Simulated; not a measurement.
The cell is YGa3O6 on the sites of the corundum structure (relaxed group R3); cell and atoms were relaxed with r2SCAN. It is trigonal, R3 (No. 146); a = 5.186 Å, c = 13.693 Å in the conventional setting, 10.63 Å³ an atom. Ga is surrounded by 6 O at 1.95–2.09 Å; Ga is surrounded by 6 O at 1.99–2.04 Å; Ga is surrounded by 6 O at 1.92–2.08 Å; Y is surrounded by 6 O at 2.17–2.40 Å; O is surrounded by 3 Ga at 1.92–2.09 Å and 1 Y at 2.17 Å; O is surrounded by 3 Ga at 1.95–2.08 Å and 1 Y at 2.40 Å.

```cif
data_structure
_symmetry_space_group_name_H-M 'R3:H'
_symmetry_Int_Tables_number 146
_cell_length_a 5.1863
_cell_length_b 5.1863
_cell_length_c 13.6926
_cell_angle_alpha 90.000
_cell_angle_beta 90.000
_cell_angle_gamma 120.000
_cell_volume 318.95
loop_
_atom_site_label
_atom_site_type_symbol
_atom_site_symmetry_multiplicity
_atom_site_Wyckoff_symbol
_atom_site_fract_x
_atom_site_fract_y
_atom_site_fract_z
_atom_site_occupancy
Ga1 Ga 3 a 0.66667 0.33333 0.19076 1
Ga2 Ga 3 a 0.33333 0.66667 0.31419 1
Ga3 Ga 3 a 0.33333 0.66667 0.01675 1
Y1 Y 3 a 0.00000 0.00000 0.12745 1
O1 O 9 b 0.61065 0.02429 0.08333 1
O2 O 9 b 0.69126 0.67912 0.25584 1
```

The questions ask for values computed with a PAW code on this geometry. Note: simulated data, non-magnetic, for a generated structure that need not be the stable one.

Given (6×6×6 mesh): With r2SCAN the valence top lies at k = (0.229, 0.281, -0.104) and the conduction bottom at Γ, 3.67 eV higher; the smallest vertical gap, at Γ, is 3.88 eV.

Question: What does PBE+SOC give for the gap (6×6×6 mesh)?

Answer: With PBE+SOC the valence top lies at k = (0.229, 0.281, -0.104) and the conduction bottom at Γ, 3.01 eV higher; the smallest vertical gap, at Γ, is 3.22 eV. The gap differs by -0.66 eV from r2SCAN's.

Question: How does the gap change from r2SCAN to HSE06 (4×4×4)?

Answer: With HSE06 the valence top lies at k = (0.229, 0.281, -0.104) and the conduction bottom at Γ, 4.73 eV higher; the smallest vertical gap, at Γ, is 4.90 eV. The gap differs by +1.06 eV from r2SCAN's.

Question: Estimate the gap with PBE0 on 4×4×4.

Answer: PBE0 gives an indirect gap of 5.45 eV, from k = (0.229, 0.281, -0.104) to Γ; the least direct gap is 5.61 eV at Γ. The gap differs by +1.78 eV from r2SCAN's.

Question: Roughly how does the cost of the HSE06 run (4×4×4) compare with r2SCAN's (6×6×6)?

Answer: About 6 times as much (15 core-minutes against 2.4 core-minutes, on 4 threads of Arm Neoverse N1, with other jobs on the host).

Question: Relaxed again with PBEsol, is the cell stable at the zone centre, and where do its optical modes lie?

Answer: The zone-centre optical frequencies run from 150 to 659 cm⁻¹, none imaginary (the rest of the zone wasn't tested). With the long-range field the highest mode reaches 666 cm⁻¹. By the program's warning the force constants, and with them frequencies and ε⁰, aren't converged on this mesh.

Question: What do these levels agree on?

Answer: Among these functionals the gap stays indirect.

Only the levels marked +SOC include spin-orbit coupling.

Where an edge lies off the special points, it is a point of the mesh or the k point where a search put PBE's edge or least direct gap, reused for the other functionals, whose own edges may lie a little apart.

Coordinates of k points refer to the reciprocal vectors of the primitive cell of the runs.

The meshes of the hybrids are coarse, so their gaps aren't converged to the digits shown.

PBE's own run along the path (3.03 eV) came before the search for the edges and missed one, so it isn't listed.
